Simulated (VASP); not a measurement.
# LiF in VASP: work function with PBE+D3(BJ)

Aim: the work function of LiF with PBE+D3(BJ).

Program: VASP 6.6.1. These are calculated values, not measurements. Logs are shortened: lines on timing, memory, paths and dates and some standing lists are left out, and cuts for length are marked.

**1. Starting point**

The cell holds a slab with vacuum, 12 atoms: a = 2.817 Å, b = 2.817 Å, c = 23.961 Å, α = 90.00°, β = 90.00°, γ = 90.00°.

The cell was built by a generator and needn't be a form met in nature.

**2. Work function, PBE+D3(BJ)**

INCAR reads:

```
SYSTEM = LiF
  PREC = Accurate
  ENCUT = 520
  EDIFF = 1E-6
  ISMEAR = 0
  SIGMA = 0.03
  LREAL = .False.
  LASPH = .True.
  NELM = 80
  ALGO = Normal
  ISIF = 2
  LWAVE = .False.
  LCHARG = .True.
  LDIPOL = .True.
  IDIPOL = 3
  DIPOL = 0.5 0.5 0.500
  GGA = PE
  IVDW = 12
  LVHAR = .True.
  LVACPOTAV = .True.
  KPAR = 4
```

KPOINTS reads:

```
regular mesh
0
Gamma
  9 9 1
  0 0 0
```

POSCAR reads:

```
LiF                                     
1.0
    2.8172973000      0.0000000000      0.0000000000
    0.0000000000      2.8172973000      0.0000000000
    0.0000000000      0.0000000000     23.9606500000
  Li              F             
     6     6
Direct
     1.0000000000000000    1.0000000000000000    0.2913403936425315
     0.5000000000000000    0.5000000000000000    0.3738945264986335
     0.0000000000000000    0.0000000000000000    0.4581516983171026
     0.5000000000000000    0.5000000000000000    0.5418483016828973
     0.0000000000000000    0.0000000000000000    0.6261054735013665
     0.5000000000000000    0.5000000000000000    0.7086596063574684
     0.5000000000000000    0.5000000000000000    0.2883303163854783
     1.0000000000000000    1.0000000000000000    0.3741751026630247
     0.5000000000000000    0.5000000000000000    0.4580560664381005
     0.0000000000000000    0.0000000000000000    0.5419439335618994
     0.5000000000000000    0.5000000000000000    0.6258248973369752
     0.0000000000000000    1.0000000000000000    0.7116696836145220
```

Potentials or basis: VASP PAW PBE potentials, release 64 (Li_sv, F).

Run with:

```sh
$ cat potpaw_PBE.64/Li_sv/POTCAR potpaw_PBE.64/F/POTCAR > POTCAR
$ mpirun -np 4 vasp_std > vasp.out
```

OUTCAR:

```text
SYSTEM = LiF
   PREC = Accurate
   ENCUT = 520
   EDIFF = 1E-6
   ISMEAR = 0
   LREAL = .False.
   LASPH = .True.
   NELM = 80
   ISIF = 2
   GGA = PE
   IVDW = 12
 IVDW          = 12

 ion  position               nearest neighbor table
   1  0.000  0.000  0.291-   8 1.98   7 1.99   7 1.99   7 1.99   7 1.99
   2  0.500  0.500  0.374-   8 1.99   8 1.99   8 1.99   8 1.99   9 2.02   7 2.05
   3  0.000  0.000  0.458-   9 1.99   9 1.99   9 1.99   9 1.99  10 2.01   8 2.01
   4  0.500  0.500  0.542-  10 1.99  10 1.99  10 1.99  10 1.99   9 2.01  11 2.01
   5  0.000  0.000  0.626-  11 1.99  11 1.99  11 1.99  11 1.99  10 2.02  12 2.05
   6  0.500  0.500  0.709-  11 1.98  12 1.99  12 1.99  12 1.99  12 1.99
   7  0.500  0.500  0.288-   1 1.99   1 1.99   1 1.99   1 1.99   2 2.05
   8  0.000  0.000  0.374-   1 1.98   2 1.99   2 1.99   2 1.99   2 1.99   3 2.01
   9  0.500  0.500  0.458-   3 1.99   3 1.99   3 1.99   3 1.99   4 2.01   2 2.02
  10  0.000  0.000  0.542-   4 1.99   4 1.99   4 1.99   4 1.99   3 2.01   5 2.02
  11  0.500  0.500  0.626-   6 1.98   5 1.99   5 1.99   5 1.99   5 1.99   4 2.01
  12  0.000  0.000  0.712-   6 1.99   6 1.99   6 1.99   6 1.99   5 2.05

  LATTYP: Found a simple tetragonal cell.
 ALAT       =     2.8172973000
 C/A-ratio  =     8.5048354677

  Lattice vectors:

 A1 = (   2.8172973000,   0.0000000000,   0.0000000000)
 A2 = (   0.0000000000,   2.8172973000,   0.0000000000)
 A3 = (   0.0000000000,   0.0000000000,  23.9606500000)

Analysis of symmetry for initial positions (statically):
=====================================================================
 Subroutine PRICEL returns:
 Original cell was already a primitive cell.

 Routine SETGRP: Setting up the symmetry group for a
 simple tetragonal supercell.

 Subroutine GETGRP returns: Found 16 space group operations
 (whereof  8 operations were pure point group operations)
 out of a pool of 16 trial point group operations.

The static configuration has the point symmetry C_4v.
 The point group associated with its full space group is D_4h.

Analysis of symmetry for dynamics (positions and initial velocities):
=====================================================================
 Subroutine PRICEL returns:
 Original cell was already a primitive cell.

 Routine SETGRP: Setting up the symmetry group for a
 simple tetragonal supercell.

 Subroutine GETGRP returns: Found 16 space group operations
[... 129 lines left out ...]
   ISMEAR =     0;   SIGMA  =   0.03  broadening in eV -4-tet -1-fermi 0-gaus
   EFERMI_NEDOS =   21; number of points for ismear=-14 and -15
   IALGO  =     38    algorithm
   IMIX   =      4    mixing-type and parameters
     AMIX     =   0.40;   BMIX     =  1.00
     AMIX_MAG =   1.60;   BMIX_MAG =  1.00
  volume/ion in A,a.u.               =      15.85       106.95
  Fermi-wavevector in a.u.,A,eV,Ry     =   1.114476  2.106054 16.899198  1.242056
  Thomas-Fermi vector in A             =   2.251071
   LORBIT       =      0    0 simple, 1 ext, 2 COOP (PROOUT), +10 PAW based schemes
   GGA     = PE    functional components
   LHFCALC =     F    Hartree Fock is set to
   AEXX    =    0.0000 exact exchange contribution
   IVDW    =    12    specifies the selected vdW correction
   LEPSILON=     F    determine dielectric tensor
   LRPA    =     F    only Hartree local field effects (RPA)
 non-spin polarized calculation
 Gauss-broadening in eV      SIGMA  =   0.03
  energy-cutoff  :      520.00
  volume of cell :      190.18
 maximum number of plane-waves:      5185
 NGX is ok and might be reduce to    24
   NGX = 11   NGY = 11   NGZ = 89

 number of electron      60.0000068 magnetization

 dipolmoment           0.000000      0.000000      0.000000 electrons x Angstroem

 Free energy of the ion-electron system (eV)
  ---------------------------------------------------
  ext. energy  EPLUGINS =         0.00000000
  ---------------------------------------------------
  free energy    TOTEN  =       -57.53895779 eV

  energy without entropy =      -57.53895779  energy(sigma->0) =      -57.53895779

 E-fermi :  -3.9153     XC(G=0):  -5.5790

 val. band max:       -4.1744745538   @ k =   0.4444   0.0000   0.0000
 cond. band min:       2.7386999012   @ k =   0.0000   0.0000   0.0000
 fundamental gap:      6.9131744549
 Fermi energy:        -3.9153383626

 k-point     1 :       0.0000    0.0000    0.0000
  band No.  band energies     occupation
      1     -45.2949      2.00000
      2     -45.2919      2.00000
      3     -45.2723      2.00000
      4     -45.2516      2.00000
      5     -45.2324      2.00000
      6     -45.2157      2.00000
[... 589 lines left out ...]
     36      10.6642      0.00000
     37      10.6801      0.00000

------------------------ aborting loop because EDIFF is reached ----------------------------------------

 Edisp (eV)   -1.81843

 E8    (eV) :    -0.6833

  FORCE on cell =-STRESS in cart. coord.  units (eV):
  Direction    XX          YY          ZZ          XY          YZ          ZX
  --------------------------------------------------------------------------------------
  -------------------------------------------------------------------------------------
  Total      -1.14582    -1.14582    -0.34432     0.00000     0.00000    -0.00000
  in kB      -9.65300    -9.65300    -2.90072     0.00000     0.00000    -0.00000
  external pressure =       -7.40 kB  Pullay stress =        0.00 kB

 VOLUME and BASIS-vectors are now :
 -----------------------------------------------------------------------------
  energy-cutoff  :      520.00
  volume of cell :      190.18
      direct lattice vectors                 reciprocal lattice vectors
     2.817297300  0.000000000  0.000000000     0.354950115  0.000000000  0.000000000
     0.000000000  2.817297300  0.000000000     0.000000000  0.354950115  0.000000000
     0.000000000  0.000000000 23.960650000     0.000000000  0.000000000  0.041735095

 POSITION                                       TOTAL-FORCE (eV/Angst)
 -----------------------------------------------------------------------------------
      0.00000      0.00000      6.98071        -0.000000      0.000000      0.003484
      1.40865      1.40865      8.95876        -0.000000      0.000000     -0.008083
      0.00000      0.00000     10.97761        -0.000000      0.000000     -0.001908
      1.40865      1.40865     12.98304        -0.000000     -0.000000      0.001908
      0.00000      0.00000     15.00189        -0.000000      0.000000      0.008083
      1.40865      1.40865     16.97994        -0.000000      0.000000     -0.003484
      1.40865      1.40865      6.90858         0.000000      0.000000      0.004058
      0.00000      0.00000      8.96548        -0.000000     -0.000000     -0.001914
      1.40865      1.40865     10.97532         0.000000      0.000000     -0.003851
      0.00000      0.00000     12.98533        -0.000000     -0.000000      0.003851
      1.40865      1.40865     14.99517        -0.000000      0.000000      0.001914
      0.00000      0.00000     17.05207        -0.000000      0.000000     -0.004058
 -----------------------------------------------------------------------------------
    total drift:                                0.000000     -0.000000      0.000000

  FREE ENERGIE OF THE ION-ELECTRON SYSTEM (eV)
  ---------------------------------------------------
  free  energy   TOTEN  =       -59.3573902918 eV

  energy  without entropy=      -59.3573902918  energy(sigma->0) =      -59.35739029

 vacuum level on the upper side and lower side of the slab         3.526         3.526
```

stdout:

```text
POSCAR found type information on POSCAR LiF
 POSCAR found :  2 types and      12 ions
 scaLAPACK will be used
 LDA part: xc-table for (Slater+PW92), standard interpolation
 POSCAR, INCAR and KPOINTS ok, starting setup
 FFT: planning ... GRIDC
 FFT: planning ... GRID_SOFT
 FFT: planning ... GRID
 WAVECAR not read
 entering main loop
 -----------------------------------------------------------------------------
|                                                                             |
|           W    W    AA    RRRRR   N    N  II  N    N   GGGG   !!!           |
|           W    W   A  A   R    R  NN   N  II  NN   N  G    G  !!!           |
|           W    W  A    A  R    R  N N  N  II  N N  N  G       !!!           |
|           W WW W  AAAAAA  RRRRR   N  N N  II  N  N N  G  GGG   !            |
|           WW  WW  A    A  R   R   N   NN  II  N   NN  G    G                |
|           W    W  A    A  R    R  N    N  II  N    N   GGGG   !!!           |
|                                                                             |
|     Did not find any points to average over, which means that no vacuum     |
|     field-free region was found. Please increase the size of  your cell     |
|     in the dimension of the dipole correction to obtain accurate            |
|     workfunction values.                                                    |
|                                                                             |
 -----------------------------------------------------------------------------
```

Wall time 54 s (4 MPI ranks of Intel Xeon Platinum 8559C (Emerald Rapids), shared host); peak memory 0.34 GiB.

Results:

| Item | Value |
| --- | --- |
| Free energy | -59.3574 eV |
| Largest force | 0.008 eV/Å |
| Band gap on the k mesh | 6.91 eV, indirect (least direct gap 7.07 eV) |
| Dispersion energy per atom | -0.152 eV |
| Ionisation potential of the upper face | 7.70 eV |

Forces in eV/Å, atoms in the order of the input:
```
Li   0.000  0.000  0.003
Li   0.000  0.000 -0.008
Li   0.000  0.000 -0.002
Li   0.000  0.000  0.002
Li   0.000  0.000  0.008
Li   0.000  0.000 -0.003
F    0.000  0.000  0.004
F    0.000  0.000 -0.002
F    0.000  0.000 -0.004
F    0.000  0.000  0.004
F    0.000  0.000  0.002
F    0.000  0.000 -0.004
```

Levels at points of the mesh, in eV from the valence-band top:
```
           k point  band 26  band 27  band 28  band 29  band 30  band 31  band 32  band 33  band 34  band 35
(0.00, 0.00, 0.00)    -0.28    -0.18    -0.18    -0.16    -0.16     6.91     6.97     8.18     9.29     9.34
```

Caveat: the cutoff is under 1.25 times the usual one of these potentials, so pressure, stress and relaxed cells hold a basis-set (Pulay) error.
